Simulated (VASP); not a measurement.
A run of VASP 6.6.1 is set up as follows.

Contents of INCAR:

```
ALGO = Normal
EDIFF = 1E-6
EDIFFG = -0.01
ENCUT = 400
GGA = PE
IBRION = 2
ISIF = 3
ISMEAR = 0
LASPH = True
LCHARG = False
LREAL = False
LWAVE = False
NELM = 100
NSW = 40
PREC = Accurate
SIGMA = 0.01
```

The input KPOINTS:

```
k-points
0
Gamma
  6 6 6
```

POSCAR

```
Si7Ge
1.0
    0.0000000000      5.4787000000      5.4787000000
    5.4787000000      0.0000000000      5.4787000000
    5.4787000000      5.4787000000      0.0000000000
Si Ge
14 2
Direct
    0.0000000000      0.0000000000      0.0000000000
    0.0000000000      0.0000000000      0.5000000000
    0.0000000000      0.5000000000      0.0000000000
    0.0000000000      0.5000000000      0.5000000000
    0.1250000000      0.1250000000      0.6250000000
    0.1250000000      0.6250000000      0.1250000000
    0.1250000000      0.6250000000      0.6250000000
    0.5000000000      0.0000000000      0.0000000000
    0.5000000000      0.5000000000      0.0000000000
    0.5000000000      0.5000000000      0.5000000000
    0.6250000000      0.1250000000      0.1250000000
    0.6250000000      0.1250000000      0.6250000000
    0.6250000000      0.6250000000      0.1250000000
    0.6250000000      0.6250000000      0.6250000000
    0.1250000000      0.1250000000      0.1250000000
    0.5000000000      0.0000000000      0.5000000000
```

Potentials or basis: VASP PAW PBE potentials, release 64 (Si, Ge_d).

Run with:

```sh
$ cat potpaw_PBE.64/Si/POTCAR potpaw_PBE.64/Ge_d/POTCAR > POTCAR
$ mpirun -np 1 vasp_std > vasp.out
```

Estimate the band gap on the k mesh.

0.53 eV, direct.

What does it give for the relaxed volume?

20.77 Å³/atom.

What does it give for the relaxed cell?

a = 7.775 Å, b = 7.775 Å, c = 7.775 Å, α = 60.00°, β = 60.00°, γ = 60.00°.

Estimate the space group after relaxing (to 0.05 Å).

R-3m (No. 166).

The path:
```
step  energy change (eV)  largest force (eV/Å)  pressure (GPa)  volume (Å³)
   1              0.0000                0.4808            0.95       328.90
   2             -0.0582                0.0999           -0.56       334.71
   3             -0.0583                0.1086           -0.52       334.56
   4             -0.0646                0.0228            0.11       332.01
   5             -0.0648                0.0099            0.01       332.38
```

A k mesh can miss the band edges.

The PBE cell relaxation behind this (16 atoms in its input) took 18 min (wall time) on one MPI rank of Intel Xeon Platinum 8488C (Sapphire Rapids). The host was shared, so the time is rough.
